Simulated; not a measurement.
## Band table of Ba₂N

```xyz
3
Lattice="2.0047 1.1574 7.6189 -2.0047 1.1574 7.6189 0.0000 -2.3149 7.6189" Properties=species:S:1:pos:R:3 pbc="T T T"
Ba    0.0000    0.0000    6.1251
Ba    0.0000    0.0000   16.7315
N     0.0000    0.0000    0.0000
```

The cell comes from a relaxation on PAW files under the same functional, begun from a database entry that needn't be the ground state.

Computed with an electronic-structure code; functional PBE, scalar-relativistic. Settings: a Γ-centred 7×7×7 k mesh, Fermi–Dirac smearing of 0.02 eV, no spin polarisation. Methods: LAPW: all electrons, basis error target 0.5 meV/atom.

Spin–orbit coupling is left out, which matters for the heavy atoms.

Path points, in fractions of the reciprocal vectors: Γ (0.000, 0.000, 0.000), T (0.500, 0.500, 0.500), H2 (0.818, 0.182, 0.500), H0 (0.500, -0.182, 0.182), L (0.500, 0.000, 0.000), S0 (0.341, -0.341, 0.000), S2 (0.659, 0.000, 0.341), F (0.500, 0.000, 0.500). The distance column jumps between branches of the path. Levels in eV from the Fermi level; bands 21 to 35, counted from the lowest band of the run. The gap is zero, the pressure 0.00 GPa.

```
# k(1/Å) point b21 b22 b23 b24 b25 b26 b27 b28 b29 b30 b31 b32 b33 b34 b35
0.000 Γ -14.70 -13.06 -13.06 -13.01 -12.95 -12.95 -11.24 -2.87 -2.07 -2.07 -1.60 1.53 1.83 2.37 2.37
0.059 - -14.70 -13.06 -13.06 -13.01 -12.95 -12.95 -11.24 -2.88 -2.07 -2.07 -1.57 1.45 1.88 2.37 2.37
0.118 - -14.69 -13.06 -13.06 -13.02 -12.95 -12.95 -11.23 -2.90 -2.07 -2.07 -1.49 1.26 1.94 2.38 2.38
0.177 - -14.68 -13.06 -13.06 -13.04 -12.95 -12.95 -11.22 -2.92 -2.06 -2.06 -1.37 1.03 1.99 2.39 2.39
0.236 - -14.67 -13.06 -13.06 -13.06 -12.95 -12.95 -11.21 -2.94 -2.06 -2.06 -1.21 0.78 2.03 2.41 2.41
0.295 - -14.67 -13.08 -13.06 -13.06 -12.95 -12.95 -11.21 -2.96 -2.06 -2.06 -1.05 0.54 2.04 2.42 2.42
0.353 - -14.66 -13.09 -13.05 -13.05 -12.95 -12.95 -11.20 -2.97 -2.06 -2.06 -0.91 0.36 2.05 2.42 2.42
0.412 T -14.66 -13.10 -13.05 -13.05 -12.95 -12.95 -11.20 -2.97 -2.06 -2.06 -0.85 0.28 2.06 2.43 2.43
0.555 - -14.65 -13.18 -13.10 -13.04 -13.01 -12.95 -11.17 -2.86 -2.10 -2.03 -0.85 0.49 1.61 2.52 2.82
0.697 - -14.64 -13.37 -13.26 -13.07 -13.03 -12.99 -11.12 -2.59 -2.14 -1.96 -0.81 0.95 1.11 2.33 2.93
0.839 - -14.65 -13.58 -13.44 -13.14 -13.07 -13.02 -11.10 -2.32 -2.11 -1.88 -0.61 0.81 1.31 1.94 3.33
0.982 - -14.70 -13.78 -13.54 -13.22 -13.18 -13.03 -11.11 -2.17 -2.00 -1.82 -0.23 0.75 1.18 1.94 3.28
1.124 - -14.76 -13.90 -13.64 -13.31 -13.26 -13.05 -11.12 -2.10 -1.89 -1.74 0.25 0.88 0.95 1.98 2.80
1.266 - -14.78 -13.93 -13.77 -13.45 -13.22 -13.08 -11.12 -2.02 -1.83 -1.65 0.76 0.84 1.01 1.99 2.43
1.409 H2 -14.76 -13.89 -13.87 -13.55 -13.16 -13.13 -11.11 -1.93 -1.83 -1.59 0.85 0.93 1.25 1.87 2.35
1.696 H0 -14.76 -13.89 -13.87 -13.55 -13.16 -13.13 -11.11 -1.93 -1.83 -1.59 0.85 0.93 1.25 1.87 2.35
1.778 - -14.76 -13.89 -13.87 -13.56 -13.16 -13.14 -11.10 -1.89 -1.84 -1.59 0.83 0.87 1.47 1.65 2.46
1.859 - -14.77 -13.91 -13.83 -13.52 -13.18 -13.12 -11.11 -1.89 -1.85 -1.61 0.75 0.83 1.41 1.61 2.70
1.941 - -14.80 -13.95 -13.74 -13.46 -13.19 -13.11 -11.13 -1.95 -1.84 -1.63 0.68 0.71 1.29 1.71 3.02
2.022 - -14.84 -13.99 -13.62 -13.41 -13.17 -13.11 -11.17 -2.08 -1.81 -1.64 0.44 0.69 1.26 1.82 2.86
2.104 - -14.87 -14.02 -13.51 -13.39 -13.14 -13.11 -11.21 -2.22 -1.78 -1.63 0.24 0.69 1.27 1.96 2.68
2.185 - -14.89 -14.04 -13.42 -13.39 -13.12 -13.10 -11.24 -2.32 -1.76 -1.63 0.10 0.69 1.28 2.08 2.55
2.267 L -14.90 -14.05 -13.39 -13.39 -13.12 -13.09 -11.26 -2.36 -1.74 -1.63 0.05 0.69 1.28 2.13 2.50
2.397 - -14.87 -14.02 -13.41 -13.38 -13.10 -13.08 -11.24 -2.37 -1.75 -1.63 0.03 0.46 1.51 2.17 2.54
2.528 - -14.79 -13.92 -13.45 -13.34 -13.05 -13.05 -11.18 -2.40 -1.78 -1.67 -0.19 0.42 1.66 2.26 2.66
2.659 - -14.70 -13.77 -13.42 -13.27 -13.02 -13.02 -11.13 -2.45 -1.83 -1.83 -0.45 0.61 1.67 2.32 2.71
2.790 - -14.66 -13.57 -13.31 -13.20 -12.99 -12.99 -11.12 -2.50 -2.12 -1.90 -0.67 0.88 1.73 2.24 2.68
2.920 - -14.67 -13.34 -13.16 -13.13 -12.98 -12.96 -11.15 -2.58 -2.32 -1.98 -0.97 1.22 1.80 2.10 2.65
3.051 - -14.69 -13.14 -13.08 -13.02 -12.98 -12.95 -11.21 -2.78 -2.21 -2.04 -1.36 1.61 1.62 2.30 2.45
3.182 Γ -14.70 -13.06 -13.06 -13.01 -12.95 -12.95 -11.24 -2.87 -2.07 -2.07 -1.60 1.53 1.83 2.37 2.37
3.335 - -14.69 -13.16 -13.11 -13.02 -12.98 -12.95 -11.20 -2.75 -2.25 -2.03 -1.29 1.54 1.66 2.26 2.47
3.487 - -14.66 -13.37 -13.31 -13.09 -13.00 -12.97 -11.13 -2.47 -2.38 -1.94 -0.81 1.12 1.97 1.98 2.38
3.640 - -14.67 -13.61 -13.50 -13.17 -13.09 -12.98 -11.10 -2.32 -2.20 -1.82 -0.39 0.88 1.85 1.89 2.29
3.793 - -14.72 -13.80 -13.60 -13.26 -13.22 -13.00 -11.11 -2.13 -2.03 -1.74 -0.08 0.89 1.40 1.95 2.52
3.945 - -14.76 -13.90 -13.70 -13.37 -13.28 -13.04 -11.11 -1.95 -1.92 -1.68 0.18 1.12 1.14 1.84 2.71
4.098 - -14.77 -13.90 -13.83 -13.51 -13.21 -13.09 -11.11 -1.88 -1.85 -1.61 0.51 1.05 1.43 1.61 2.61
4.251 S0 -14.76 -13.88 -13.88 -13.56 -13.16 -13.14 -11.10 -1.91 -1.85 -1.58 0.81 0.99 1.26 1.89 2.30
4.529 S2 -14.76 -13.88 -13.88 -13.56 -13.16 -13.14 -11.10 -1.91 -1.85 -1.58 0.81 0.99 1.26 1.89 2.30
4.600 - -14.77 -13.91 -13.85 -13.52 -13.18 -13.11 -11.11 -1.92 -1.89 -1.59 0.74 0.97 1.19 2.01 2.33
4.671 - -14.80 -13.95 -13.78 -13.46 -13.20 -13.10 -11.13 -1.98 -1.91 -1.61 0.55 0.93 1.17 2.10 2.50
4.742 - -14.83 -13.99 -13.68 -13.41 -13.19 -13.08 -11.16 -2.10 -1.89 -1.62 0.33 0.84 1.19 2.18 2.77
4.813 - -14.86 -14.02 -13.58 -13.38 -13.16 -13.08 -11.20 -2.24 -1.86 -1.63 0.14 0.72 1.22 2.28 3.09
4.885 - -14.89 -14.05 -13.49 -13.38 -13.12 -13.08 -11.23 -2.35 -1.81 -1.64 -0.02 0.60 1.25 2.37 3.44
4.956 - -14.90 -14.06 -13.42 -13.38 -13.09 -13.08 -11.26 -2.43 -1.78 -1.65 -0.11 0.51 1.27 2.45 3.79
5.027 F -14.91 -14.07 -13.40 -13.38 -13.08 -13.08 -11.27 -2.46 -1.77 -1.65 -0.15 0.48 1.28 2.48 4.07
```

The run behind this (3 atoms in its input) needed 70 s of wall time on one thread of Arm Neoverse V1, with a peak memory of 0.44 GiB. Command: `dft run input.yaml --threads 1 --pin off --max-ram 3072MiB --backend cpu --events-out ev --progress --plain --runs-dir out`. The host was shared, so the time is rough. The program was a development build.
